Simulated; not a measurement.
## Is this Al3FeCo2 structure stable?

The structure comes from a generated guess, relaxed at this level; another structure or a mixture of phases may lie lower.

The calculation used DFT PBE, scalar-relativistic, plane waves, PAW. Plane waves to 420 eV, a 12×12×8 mesh through Γ for the 6-atom cell and 0.10 eV Gaussian smearing; no spin polarisation.

```
Al Fe Co
1.0
     4.03911    0.00000    0.00000
    -2.01955    3.49797    0.00000
     0.00000    0.00000    4.94397
Al Fe Co
3 1 2
Cartesian
  0.0000 0.0000 0.0000
  2.0196 1.1660 1.6531
  0.0000 2.3320 3.2909
  0.0000 0.0000 2.4720
  0.0000 2.3320 0.8179
  2.0196 1.1660 4.1261
```

Energies over the elements count from the elements' standard structures at the same level, with no fitted energy shifts.

Task: These tests were run: energy against the elements; random kick, then relaxation without symmetry; elastic tensor. What do they show?

Result:

```
                                         test                   result
                  energy against the elements            −0.52 eV/atom
random kick, then relaxation without symmetry                  returns
                               elastic tensor  least eigenvalue 94 GPa
```

It fails none of these tests. Whether a mixture of other phases lies lower isn't tested here. Phonons away from Γ weren't computed.

Trial moments died out on the coarse mesh, so the last step has no spin; another magnetic start might hold. The kick test ran on a coarse mesh. The run for the elastic tensor used a 12×12×8 k mesh and Fermi–Dirac smearing of 0.15 eV.

Wall-clock times with 6 atoms in the input, where recorded: PBE single point, 9.7 s; PBE cell relaxation (2 runs), 33 to 35 s each; PBE elastic-constant run, 7.7 min. They ran on one thread of Intel Xeon 6975P-C (Granite Rapids). Launch command: `dft run input.yaml --threads 1 --pin off --max-ram 2560MiB --backend cpu --events-out ev --progress --plain --runs-dir out`. Each time covers all that its run computed. The hosts were shared with other jobs. The program was a development build.
